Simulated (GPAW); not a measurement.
# CuO in GPAW: the effect of strain uniaxial x

CuO:

```xyz
4
Lattice="3.0907 0.0000 0.0000 -1.5454 2.8475 0.0000 0.0000 0.0000 5.3850" Properties=species:S:1:pos:R:3 pbc="T T T"
Cu    1.5454    0.9492    0.0000
Cu    0.0000    1.8983    2.6925
O     1.5454    0.9492    3.3667
O     0.0000    1.8983    0.6742
```

The cell comes from a database or a generator and needn't be the stable form of this composition.

Alike in all runs:

- Program: GPAW 26.7.0
- Task: single point
- Functional: PBE
- Potentials or basis: GPAW PAW data sets (gpaw-data 1.2.1)
- Cutoff: 800 eV
- Basis: pw
- k mesh: 7 × 7 × 4
- Occupations: fermi-dirac, width 0.05 eV
- Spin: no spin polarisation
- Maxiter: 150

| strain uniaxial x | pressure (GPa) | largest force (eV/Å) |
| --- | --- | --- |
| -0.06 | -0.7 | 0.42 |
| -0.04 | -3.5 | 0.26 |
| -0.02 | -6.0 | 0.14 |
| -0.01 | -7.0 | 0.10 |
| 0 | -8.0 | 0.07 |
| 0.01 | -9.0 | 0.07 |
| 0.02 | -9.8 | 0.08 |
| 0.04 | ? | ? |
| 0.06 | -12.6 | 0.14 |

Problem. What does the run with strain uniaxial x 0.04 give?

Solution. Pressure -11.3 GPa; largest force 0.11 eV/Å.

Worked out: A parabola through the other rows of the pressure, of slope -68 GPa per unit of strain uniaxial x there, gives -11.4 GPa, against the run's -11.3. A parabola through the other rows of the largest force, of slope 2.21 eV/Å per unit of strain uniaxial x there, gives 0.08 eV/Å, against the run's 0.11.

Caveats: with this Cu data set, volumes or pressures lay over 1.5 % or 2 GPa off other programs in two to four cells of ten; the density grid can change from cell to cell, which puts small steps into energies and stress; the run has no spin polarisation.

Cost: 9 timed runs behind this (PBE single point; inputs of 4 atoms) needed 71 s to 2.5 min of wall time each (median 2.4 min), on one thread of Arm Neoverse V1. The hosts were shared with other jobs, which can slow a run.
